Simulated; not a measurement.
Computed with an electronic-structure code, DFT PBE, scalar-relativistic, plane waves, PAW. Cutoff 420 eV, Γ-centred meshes of about 0.25 Å⁻¹ or finer for metals and 0.3 Å⁻¹ for insulators (2π included), Gaussian smearing. These runs have no spin polarisation.

All energies are static (0 K, no zero-point motion).

Two relaxed structures of Na2Pd2O3:

A.

```xyz
7
Lattice="0.0000 3.3397 5.1753 3.1372 0.0000 5.1753 3.1372 3.3397 0.0000" Properties=species:S:1:pos:R:3 pbc="T T T"
Na    1.5686    1.6698    2.5877
Na    4.7059    5.0095    7.7630
Pd    1.9002    3.3397    5.1753
Pd    4.3743    3.3397    5.1753
O     3.1372    3.3397    3.5136
O     3.1372    3.3397    6.8370
O     0.0000    0.0000    0.0000
```

B.

```xyz
7
Lattice="4.6007 0.0000 0.0000 0.0000 4.6007 0.0000 0.0000 0.0000 4.1329" Properties=species:S:1:pos:R:3 pbc="T T T"
Na    0.0000    0.0000    0.0000
Na    2.3004    2.3004    0.0000
Pd    2.3004    0.0000    2.0664
Pd    0.0000    2.3004    2.0664
O     0.0000    2.3004    0.0000
O     2.3004    0.0000    0.0000
O     0.0000    0.0000    2.0664
```

Problem. Which form is favoured at zero pressure, and by what margin per atom?

Solution. B is lower, by 66 meV/atom. A has space group Fmmm (No. 69), 15.5 Å³/atom and no gap on its mesh; B has space group P4/mmm (No. 123), 12.5 Å³/atom and no gap. Counting O atoms around Na and Pd (those within 1.25 times the shortest such distance or 1.15 times the sum of covalent radii; a plus sign parts nearer from farther groups; a slash parts the counts of unlike sites), A has Na 4, Pd 1+2 and B has Na 4/2+4, Pd 2+2. The denser one is the lower, and pressure would at first widen the difference. Both come from trial cells of a structure search, whose lowest cell (I4/mmm, 12.5 Å³/atom) lies 41 meV/atom below the lower of the two.

A magnetic state wasn't ruled out in cells without spin, among them Fmmm. Trial moments fell under 0.15 μB along the way in P4/mmm; another start might hold them. Cells relaxed within their symmetry can be saddle points. Some types were kept out of the candidates beforehand, so the set may lack a known form.

Wall times with 7 atoms in the input, where recorded: PBE single point (4 runs), 23 to 26 s each; PBE cell relaxation (3 runs), 2.4 to 4.8 min each. They ran on one thread of Arm Neoverse V1. Launch command: `dft run input.yaml --threads 1 --pin off --max-ram 2560MiB --backend cpu --events-out ev --progress --plain --runs-dir out`. The times give a sense of scale, and aren't a controlled comparison. The hosts were shared, so the times are rough. The program was a development build.
